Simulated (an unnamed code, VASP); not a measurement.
# Two plane-wave programs on Au

```xyz
1
Lattice="2.6359 0.0000 0.0000 0.0000 2.6359 0.0000 0.0000 0.0000 2.6359" Properties=species:S:1:pos:R:3 pbc="T T T"
Au    0.0000    0.0000    0.0000
```

The cell was built by a generator and needn't be a form met in nature.

Alike in both runs: task relaxation of cell and atoms; functional RPBE; k mesh 12 × 12 × 12; occupations fermi-dirac, width 0.1 eV; no spin polarisation.

```csv
,VASP,unnamed code
version,VASP 6.6.1,unnamed code
potentials or method,"VASP PAW PBE potentials, release 64 (Au)","plane waves (420 eV) with PAW, scalar-relativistic"
plane-wave cutoff (eV),600,420
valence electrons in the cell,11,19
```

The unnamed code gave:

```
relaxed volume (Å³/atom)                                     : 21.46
relaxed cell length with the largest relative difference (Å) : 2.779
energy change over the relaxation (meV/atom)                 : -185
```

Problem. Estimate VASP's values.

Solution. Relaxed volume (Å³/atom): 21.43; relaxed cell length with the largest relative difference (Å): 2.777; energy change over the relaxation (meV/atom): -181.

The two sets of potentials don't hold the same shells in valence.

Caveats: the volume moved by over 15 % (VASP); the PAW data sets were made with another functional, which shifts forces and pressure a little (VASP). The runs have no spin-orbit coupling, so splittings on Au are missing.
